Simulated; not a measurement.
Theory: DFT PBE, scalar-relativistic, plane waves, PAW. Settings: cutoff 420 eV, Γ-centred meshes spaced at most about 0.3 Å⁻¹, and about 0.25 Å⁻¹ or finer for metals (2π included), Gaussian smearing. No spin polarisation.

Temperature and zero-point effects are left out.

Two forms of TiTeAs₃ were relaxed alike.

A.

```cif
data_structure
_symmetry_space_group_name_H-M 'P-6m2'
_symmetry_Int_Tables_number 187
_cell_length_a 4.6067
_cell_length_b 4.6067
_cell_length_c 6.0524
_cell_angle_alpha 90.000
_cell_angle_beta 90.000
_cell_angle_gamma 120.000
_cell_volume 111.23
loop_
_atom_site_label
_atom_site_type_symbol
_atom_site_symmetry_multiplicity
_atom_site_Wyckoff_symbol
_atom_site_fract_x
_atom_site_fract_y
_atom_site_fract_z
_atom_site_occupancy
Ti1 Ti 1 b 0.00000 0.00000 0.50000 1
Te1 Te 1 c 0.33333 0.66667 0.00000 1
As1 As 2 i 0.66667 0.33333 0.71290 1
As2 As 1 d 0.33333 0.66667 0.50000 1
```

B.

```cif
data_structure
_symmetry_space_group_name_H-M 'Pmmm'
_symmetry_Int_Tables_number 47
_cell_length_a 3.0454
_cell_length_b 4.1124
_cell_length_c 9.1820
_cell_angle_alpha 90.000
_cell_angle_beta 90.000
_cell_angle_gamma 90.000
_cell_volume 114.99
loop_
_atom_site_label
_atom_site_type_symbol
_atom_site_symmetry_multiplicity
_atom_site_Wyckoff_symbol
_atom_site_fract_x
_atom_site_fract_y
_atom_site_fract_z
_atom_site_occupancy
Ti1 Ti 1 h 0.50000 0.50000 0.50000 1
Te1 Te 1 b 0.50000 0.00000 0.00000 1
As1 As 2 t 0.50000 0.50000 0.78582 1
As2 As 1 c 0.00000 0.00000 0.50000 1
```

Task: Which is lower in energy, and by how much?

Result: B is lower, by 251 meV/atom. A has space group P-6m2 (No. 187), 22.2 Å³/atom and no gap on its mesh; B has space group Pmmm (No. 47), 23.0 Å³/atom and no gap. Counting As atoms around Te and Ti (those within 1.25 times the shortest such distance or 1.15 times the sum of covalent radii, 1.27 where that leaves under three; a plus sign parts nearer from farther groups), A has Ti 3+6, Te 8 and B has Ti 6, Te 4. A holds As–As pairs (shortest 2.58 Å); in B the shortest As–As distance is 3.05 Å. The lower one is the more open, so pressure narrows the difference. In A, Ti is surrounded by 3 As at 2.66 Å and 6 As at 2.96 Å; Te has 8 As at 3.03–3.18 Å; As on a site of symmetry 3m is surrounded by 1 As at 2.58 Å, 3 As at 2.96 Å, 3 Ti at 2.96 Å and 3 Te at 3.18 Å; 1 more site not described. In B, Ti is surrounded by 6 As at 2.56–2.62 Å and 2 Ti at 3.05 Å; around Te lie 4 As at 2.85 Å and 2 Te at 3.05 Å; As on a site of symmetry mm2 is surrounded by 1 Ti at 2.62 Å, 2 Te at 2.85 Å and 2 As at 3.05 Å; 1 more site not described. Both come from invented guesses.

These runs have no spin–orbit coupling, which can matter for Te. Cells relaxed within their symmetry can be saddle points.
